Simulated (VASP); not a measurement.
SrFeO3:

```xyz
5
Lattice="3.9096 0.0000 0.0000 0.0000 3.9096 0.0000 0.0000 0.0000 3.9096" Properties=species:S:1:pos:R:3 pbc="T T T"
Fe    0.0000    0.0000    0.0000
O     1.9548    0.0000    0.0000
O     0.0000    1.9548    0.0000
O     0.0000    0.0000    1.9548
Sr    1.9548    1.9548    1.9548
```

The cell was built by a generator and needn't be a form met in nature.

* Program: VASP 6.6.1
* Task: relaxation of cell and atoms
* Functional: PBEsol
* Potentials or basis: VASP PAW PBE potentials, release 64 (Fe, O, Sr_sv)
* Cutoff: 600 eV
* k mesh: 6 × 6 × 6
* Occupations: methfessel-paxton, width 0.01 eV
* Spin: collinear spin, typed start
* Starting moments: [2.8, 0.0, 0.0, 0.0, 0.0] μB

At the start: pressure -10.8 GPa; volume 11.95 Å³/atom.

Where does the relaxation end?

Over 5 steps the energy falls by 78.4 meV/atom and the volume is 10.80 Å³/atom (-9.7 %); space group Pm-3m (No. 221, to 0.05 Å); moment 3.02 μB per cell.

Step by step:
| step | energy change (eV) | largest force (eV/Å) | pressure (GPa) | volume (Å³) |
| --- | --- | --- | --- | --- |
| 1 | 0.0000 | 0.0000 | -10.79 | 59.76 |
| 2 | -0.3829 | 0.0000 | 3.20 | 53.06 |
| 3 | -0.3895 | 0.0000 | 1.52 | 53.51 |
| 4 | -0.3917 | 0.0000 | -0.64 | 54.19 |
| 5 | -0.3921 | 0.0000 | 0.05 | 53.99 |

Final structure:
```yaml
crystal:
  lattice:
    - [3.77947, 0.00000, 0.00000]
    - [0.00000, 3.77947, 0.00000]
    - [0.00000, 0.00000, 3.77947]
  atoms:
    - { symbol: Fe, position: [0.00000, 0.00000, 0.00000] }
    - { symbol: O, position: [0.50000, 0.00000, 0.00000] }
    - { symbol: O, position: [0.00000, 0.50000, 0.00000] }
    - { symbol: O, position: [0.00000, 0.00000, 0.50000] }
    - { symbol: Sr, position: [0.50000, 0.50000, 0.50000] }
```

Caveat: the PAW data sets were made with another functional, which shifts forces and pressure a little; a cell with one magnetic atom can't hold antiferromagnetic order, which such compounds often take.

Timing: the PBEsol cell relaxation behind this (5 atoms in its input) needed 10 min on one MPI rank of Intel Xeon Platinum 8488C (Sapphire Rapids). Launch command: `mpirun -np 1 vasp_std > vasp.out`. The host was shared with other jobs, which can slow a run.
